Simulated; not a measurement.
Single point with PBE, no spin polarisation. Cutoff 420 eV, PAW datasets, 3×3×5 (shifted by 0, 0.5, 0 steps) k mesh, fermi-dirac filling (width 0.1 eV).

Computed maps in the lattice plane spanned by a (left to right, 6.91 Å, 21 points from zero) and b (bottom to top, 6.92 Å, 21 points from zero), 60° apart, at height 0.517 along c. The fields are smooth PAW ones with compensation charges, not the true ones near nuclei.

Valence density. Digits on a logarithmic scale: 0 up to 0.03 e/Å³, each further digit a factor of 1.6, 9 from 1.3 e/Å³ up:
```
345542100000125999985
457876310123333689985
358999631245665457764
247999963357887644443
136999984358999864211
013699985358999986310
001368875336998997410
000234554224799998620
001234332102579998630
002456543100246787531
013578875300013455421
113689998630000123332
423589999852000012455
753479989974100013578
996458999985200003699
999535899985311002589
999733578875323322479
999742235554345654347
687641012222357997534
455431000000258999753
334321000000147999964
```

Problem. The cell is Rb2ThF6. Which atoms lie within 0.2 Å of this plane, and where (fractions of a and b)?

Solution. F at (0.22, 0.78), F at (0.78, 0.99), F at (0.01, 0.22), Rb at (0.33, 0.34), Rb at (0.67, 0.67). The whole cell:
```yaml
crystal:
  lattice:
    - [3.46258, 5.98295, 0.02498]
    - [-3.47016, 5.98733, -0.02678]
    - [0.02894, -0.00058, 3.83358]
  atoms:
    - { symbol: F, position: [0.21987, 0.77998, 0.51713] }
    - { symbol: F, position: [0.78228, 0.99112, 0.52358] }
    - { symbol: F, position: [0.00997, 0.21944, 0.54493] }
    - { symbol: Rb, position: [0.32856, 0.34041, 0.53117] }
    - { symbol: Rb, position: [0.67271, 0.67276, 0.49014] }
    - { symbol: F, position: [0.61238, 0.36896, 0.99366] }
    - { symbol: F, position: [0.34673, 0.00416, 0.04677] }
    - { symbol: F, position: [0.02383, 0.61961, 0.98798] }
    - { symbol: Th, position: [0.99384, 0.99252, 0.00593] }
```

Origin: a strained cell with displaced atoms, so it need not be a known compound. Caveats: atoms or cell far from equilibrium.

The run behind this (9 atoms in its input) needed 25 s (wall time) on 2 threads (processor not recorded). Launch command: `dft run input.yaml --threads 2 --pin off --max-ram 2560MiB --backend cpu --events-out ev --progress --plain --runs-dir out`. The program was a development build.
